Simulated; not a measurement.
## From a trial cell to the properties of ThSi2 in the MoSi2-type structure

Computed with an electronic-structure code (plane waves, PAW, 420 eV cutoff): PBEsol, scalar-relativistic, no spin polarisation, 12×12×12 k-mesh, Gaussian smearing of 0.05 eV. The datasets are the program's generated set soft_2.

This is a trial structure; measured cells of the compound in the Crystallography Open Database are in space group P6/mmm.

Starting cell:

```yaml
crystal:
  lattice:
    - [-1.91494, 1.91494, 4.68689]
    - [1.91494, -1.91494, 4.68689]
    - [1.91494, 1.91494, -4.68689]
  atoms:
    - { symbol: Th, position: [0.00000, 0.00000, 0.00000] }
    - { symbol: Si, position: [0.33530, 0.33530, 0.00000] }
    - { symbol: Si, position: [0.66470, 0.66470, 0.00000] }
```

The first steps of the search for zero pressure:

```tsv
run	level	k-mesh	kind	V (Å³/atom)	P (GPa)	gap on the mesh (eV)
1	PBEsol	8×8×8	fixed cell	22.92	-6.5	metal
```

Q: At which volume does PBEsol reach zero pressure?

A: About 19.8 Å³/atom, about 13 % under the start.

The steps that followed:

```tsv
run	level	k-mesh	kind	V (Å³/atom)	P (GPa)	E − E(final) (meV/atom)	gap on the mesh (eV)
2	PBEsol	8×8×8	shape and atoms relaxed, volume fixed	22.92	-11.3	–	metal
3	PBEsol	8×8×8	shape and atoms relaxed, volume fixed	21.77	-8.3	–	metal
4	PBEsol	8×8×8	shape and atoms relaxed, volume fixed	20.68	-4.3	–	metal
5	PBEsol	8×8×8	shape and atoms relaxed, volume fixed	19.76	0.0	–	metal
6	PBEsol	12×12×12	shape and atoms relaxed, volume fixed	19.76	0.5	0.2	metal
7	PBEsol	12×12×12	shape and atoms relaxed, volume fixed	19.84	0.1	0.0	metal
```

The cell is relaxed to zero pressure at this level.

The final structure (symmetry read at 0.01 Å). It takes space group I4/mmm (No. 139, tetragonal). The conventional cell has a = 3.411 Å, b = 3.411 Å, c = 10.230 Å, α = 90.00°, β = 90.00°, γ = 90.00°. Around Th (site symmetry 4/mmm) lie 10 Si at 3.03 to 3.19 Å and 4 Th at 3.41 Å. Si (site symmetry 4mm) is surrounded by 4 Si at 2.59 Å. (Neighbours are counted to 15 % beyond the shortest distance.)

```
atom  site  symmetry       x       y       z
  Th    2a     4/mmm  0.0000  0.0000  0.0000
  Si    4e       4mm  0.0000  0.0000  0.2961
```

- At the final geometry the gap, band path included, is zero (metallic).
- The equation of state gives B0 = 104 GPa.
- Against the elements' standard states, run alike and uncorrected, the formation energy is -0.36 eV/atom.
- The runs in the table took roughly 2.8 core-minutes.

These numbers lack spin–orbit coupling.
